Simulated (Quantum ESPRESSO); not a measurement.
# PtSe (P1) in Quantum ESPRESSO: single point with PBE

Aim: the single point of PtSe with PBE.

All numbers are computed with Quantum ESPRESSO 7.5; they aren't measurements. Logs are shortened: lines on timing, memory, paths and dates and some standing lists are left out, and cuts for length are marked.

## 1. The cell of the first run

The typed cell holds 2 atoms: a = 3.958 Å, b = 3.958 Å, c = 3.958 Å, α = 60.00°, β = 60.00°, γ = 60.00°.

The cell comes from a database or a generator and needn't be the stable form of this composition.

## 2. Single point, PBE (atoms moved at random, drawn with an rms of 0.05 Å)

pw.in reads:

```
&CONTROL
  calculation = 'scf'
  prefix = 'pwscf'
  outdir = './tmp'
  pseudo_dir = './pseudo'
  tprnfor = .true.
  tstress = .true.
  disk_io = 'nowf'
/
&SYSTEM
  ibrav = 0
  nat = 2
  ntyp = 2
  ecutwfc = 55
  ecutrho = 440
  nbnd = 18
  occupations = 'smearing'
  smearing = 'fd'
  degauss = 0.00367493
/
&ELECTRONS
  conv_thr = 4d-10
  electron_maxstep = 120
  mixing_beta = 0.5
/
ATOMIC_SPECIES
Pt   195.0840 pt_pbe_v1.4.uspp.F.UPF
Se    78.9710 Se_pbe_v1.uspp.F.UPF
CELL_PARAMETERS angstrom
   0.0000000000    2.7984111300    2.7984111300
   2.7984111300    0.0000000000    2.7984111300
   2.7984111300    2.7984111300    0.0000000000
ATOMIC_POSITIONS crystal
Pt     0.5043330000    0.4922040000    0.4999620000
Se     0.0043530000    0.0066350000    0.0002780000
K_POINTS automatic
8 8 8 0 0 0
```

Potentials or basis: SSSP 1.3 efficiency PBE.

Launch:

```bash
$ OMP_NUM_THREADS=1 pw.x -in pw.in > pw.out
```

pw.out:

```text
This program is part of the open-source Quantum ESPRESSO suite
     for quantum simulation of materials; please cite
[... 6 lines left out ...]
     --------------------
     sticks:   dense  smooth     PW     G-vecs:    dense   smooth      PW
     Sum        1675     847    253                45863    16361    2733

     Using Slab Decomposition

     bravais-lattice index     =            0
     lattice parameter (alat)  =       7.4787  a.u.
     unit-cell volume          =     295.7748 (a.u.)^3
     number of atoms/cell      =            2
     number of atomic types    =            2
     number of electrons       =        22.00
     number of Kohn-Sham states=           18
     kinetic-energy cutoff     =      55.0000  Ry
     charge density cutoff     =     440.0000  Ry
     scf convergence threshold =      4.0E-10
     mixing beta               =       0.5000
     number of iterations used =            8  plain     mixing
     Exchange-correlation= SLA  PW   PBE  PBE
                           (   1   4   3   4   0   0   0)

     celldm(1)=   7.478687  celldm(2)=   0.000000  celldm(3)=   0.000000
     celldm(4)=   0.000000  celldm(5)=   0.000000  celldm(6)=   0.000000

     crystal axes: (cart. coord. in units of alat)
               a(1) = (   0.000000   0.707107   0.707107 )
               a(2) = (   0.707107   0.000000   0.707107 )
               a(3) = (   0.707107   0.707107   0.000000 )

     reciprocal axes: (cart. coord. in units 2 pi/alat)
               b(1) = ( -0.707107  0.707107  0.707107 )
               b(2) = (  0.707107 -0.707107  0.707107 )
               b(3) = (  0.707107  0.707107 -0.707107 )

     PseudoPot. # 1 for Pt read from file:
     pt_pbe_v1.4.uspp.F.UPF
     Pseudo is Ultrasoft + core correction, Zval = 16.0
     Generated by new atomic code, or converted to UPF format
     Using radial grid of  985 points,  6 beta functions with:
                l(1) =   0
                l(2) =   0
                l(3) =   1
                l(4) =   1
                l(5) =   2
                l(6) =   2
     Q(r) pseudized with  8 coefficients,  rinner =    1.300   1.300   1.300
                                                       1.300   1.300

     PseudoPot. # 2 for Se read from file:
     Se_pbe_v1.uspp.F.UPF
     Pseudo is Ultrasoft + core correction, Zval =  6.0
     Generated by new atomic code, or converted to UPF format
     Using radial grid of  877 points,  6 beta functions with:
                l(1) =   0
                l(2) =   0
                l(3) =   1
                l(4) =   1
                l(5) =   2
                l(6) =   2
     Q(r) pseudized with  8 coefficients,  rinner =    1.300   1.300   1.300
                                                       1.300   1.300

     atomic species   valence    mass     pseudopotential
     Pt               16.00   195.08400     Pt( 1.00)
     Se                6.00    78.97100     Se( 1.00)

     No symmetry found

   Cartesian axes

     site n.     atom                  positions (alat units)
         1        Pt     tau(   1) = (   0.7015673   0.7101438   0.7046581  )
         2        Se     tau(   2) = (   0.0048882   0.0032746   0.0077697  )

     number of k points=   260  Fermi-Dirac smearing, width (Ry)=  0.0037

     Number of k-points >= 100: set verbosity='high' to print them.

     Dense  grid:    45863 G-vectors     FFT dimensions: (  50,  50,  50)

     Smooth grid:    16361 G-vectors     FFT dimensions: (  36,  36,  36)

     Initial potential from superposition of free atoms

     starting charge      21.4999, renormalised to      22.0000

     negative rho (up, down):  1.883E-01 0.000E+00
     Starting wfcs are   16 randomized atomic wfcs +    2 random wfcs

     Self-consistent Calculation

     iteration #  1     ecut=    55.00 Ry     beta= 0.50
     Davidson diagonalization with overlap
     ethr =  1.00E-02,  avg # of iterations =  5.3

     negative rho (up, down):  1.741E-01 0.000E+00

     total energy              =    -253.60703129 Ry
     estimated scf accuracy    <       1.49331799 Ry

     iteration #  2     ecut=    55.00 Ry     beta= 0.50
     Davidson diagonalization with overlap
     ethr =  6.79E-03,  avg # of iterations =  2.0

     negative rho (up, down):  1.775E-01 0.000E+00

     total energy              =    -254.04522333 Ry
     estimated scf accuracy    <       1.50517009 Ry

     iteration #  3     ecut=    55.00 Ry     beta= 0.50
     Davidson diagonalization with overlap
     ethr =  6.79E-03,  avg # of iterations =  1.0

     negative rho (up, down):  1.765E-01 0.000E+00

     total energy              =    -254.27210800 Ry
     estimated scf accuracy    <       0.00276107 Ry

     iteration #  4     ecut=    55.00 Ry     beta= 0.50
     Davidson diagonalization with overlap
     ethr =  1.26E-05,  avg # of iterations =  5.5

     negative rho (up, down):  1.766E-01 0.000E+00

     total energy              =    -254.27381261 Ry
     estimated scf accuracy    <       0.00061586 Ry

     iteration #  5     ecut=    55.00 Ry     beta= 0.50
     Davidson diagonalization with overlap
     ethr =  2.80E-06,  avg # of iterations =  3.9

     negative rho (up, down):  1.767E-01 0.000E+00

     total energy              =    -254.27392841 Ry
     estimated scf accuracy    <       0.00014036 Ry

     iteration #  6     ecut=    55.00 Ry     beta= 0.50
     Davidson diagonalization with overlap
     ethr =  6.38E-07,  avg # of iterations =  2.3

     negative rho (up, down):  1.767E-01 0.000E+00

     total energy              =    -254.27396191 Ry
     estimated scf accuracy    <       0.00000504 Ry

     iteration #  7     ecut=    55.00 Ry     beta= 0.50
     Davidson diagonalization with overlap
     ethr =  2.29E-08,  avg # of iterations =  3.9

     negative rho (up, down):  1.767E-01 0.000E+00

     total energy              =    -254.27396482 Ry
     estimated scf accuracy    <       0.00000043 Ry

     iteration #  8     ecut=    55.00 Ry     beta= 0.50
     Davidson diagonalization with overlap
     ethr =  1.96E-09,  avg # of iterations =  3.6

     negative rho (up, down):  1.767E-01 0.000E+00

     total energy              =    -254.27396496 Ry
     estimated scf accuracy    <          5.6E-09 Ry

     iteration #  9     ecut=    55.00 Ry     beta= 0.50
     Davidson diagonalization with overlap
     ethr =  2.57E-11,  avg # of iterations =  5.2

     negative rho (up, down):  1.767E-01 0.000E+00

     total energy              =    -254.27396498 Ry
     estimated scf accuracy    <          2.5E-09 Ry

     iteration # 10     ecut=    55.00 Ry     beta= 0.50
     Davidson diagonalization with overlap
     ethr =  1.15E-11,  avg # of iterations =  1.2

     negative rho (up, down):  1.767E-01 0.000E+00

     End of self-consistent calculation

     Number of k-points >= 100: set verbosity='high' to print the bands.

     the Fermi energy is    10.4450 ev

!    total energy              =    -254.27396498 Ry
     estimated scf accuracy    <          1.0E-10 Ry
     smearing contrib. (-TS)   =      -0.00078835 Ry
     internal energy E=F+TS    =    -254.27317663 Ry

     The total energy is F=E-TS. E is the sum of the following terms:
     one-electron contribution =     -66.97414691 Ry
     hartree contribution      =      45.43183284 Ry
     xc contribution           =     -86.38351727 Ry
     ewald contribution        =    -146.34734529 Ry

     convergence has been achieved in  10 iterations

     negative rho (up, down):  1.767E-01 0.000E+00

     Forces acting on atoms (cartesian axes, Ry/au):

     atom    1 type  1   force =     0.00229018    0.00005157    0.00224318
     atom    2 type  2   force =    -0.00229018   -0.00005157   -0.00224318

     Total force =     0.004534     Total SCF correction =     0.000001

     Computing stress (Cartesian axis) and pressure

     negative rho (up, down):  1.767E-01 0.000E+00
          total   stress  (Ry/bohr**3)                   (kbar)     P=     -146.25
  -0.00099190   0.00000001   0.00000063         -145.91        0.00        0.09
   0.00000001  -0.00099857   0.00000001            0.00     -146.89        0.00
   0.00000063   0.00000001  -0.00099216            0.09        0.00     -145.95

=------------------------------------------------------------------------------=
   JOB DONE.
=------------------------------------------------------------------------------=
```

Wall time 3.1 min (1 thread of Arm Neoverse V1, shared host); peak memory 0.33 GiB.

What came out:

```
Free energy            : -3459.5735 eV
Pressure               : -14.6 GPa
Largest force          : 0.082 eV/Å
Band gap on the k mesh : none (metal or under the smearing width)
```

Forces in eV/Å, atoms in the order of the input:
```
Pt   0.059  0.001  0.058
Se  -0.059 -0.001 -0.058
```

Stress tensor (GPa, compression positive):
```
-14.59   0.00   0.01
  0.00 -14.69   0.00
  0.01   0.00 -14.60
```

Levels at points of the mesh, in eV from the Fermi level:
| k point | band 7 | band 8 | band 9 | band 10 | band 11 | band 12 | band 13 | band 14 | band 15 | band 16 |
| --- | --- | --- | --- | --- | --- | --- | --- | --- | --- | --- |
| (0.00, 0.00, 0.00) | -2.35 | -2.34 | -2.33 | -1.16 | -1.15 | -1.14 | 0.48 | 10.17 | 10.82 | 10.86 |
| (0.00, 0.00, -0.50) | -4.30 | -1.64 | -1.63 | -1.30 | 2.14 | 2.17 | 3.56 | 6.31 | 6.31 | 6.96 |
| (0.00, -0.50, -0.50) | -2.55 | -2.48 | -1.99 | -1.39 | -1.39 | -1.09 | -0.03 | 8.06 | 10.30 | 11.92 |
| (0.50, 0.50, 0.50) | -4.31 | -1.63 | -1.63 | -1.30 | 2.17 | 2.18 | 3.53 | 6.30 | 6.31 | 6.96 |
| (-0.50, 0.00, 0.00) | -4.30 | -1.64 | -1.63 | -1.30 | 2.14 | 2.17 | 3.56 | 6.31 | 6.31 | 6.96 |
| (0.00, -0.50, 0.00) | -4.31 | -1.63 | -1.63 | -1.30 | 2.16 | 2.18 | 3.53 | 6.30 | 6.31 | 6.96 |
| (-0.50, 0.00, -0.50) | -2.58 | -2.45 | -1.96 | -1.39 | -1.39 | -1.08 | -0.03 | 8.05 | 10.29 | 11.91 |
| (-0.50, -0.50, 0.00) | -2.55 | -2.48 | -1.99 | -1.39 | -1.39 | -1.09 | -0.03 | 8.06 | 10.30 | 11.92 |
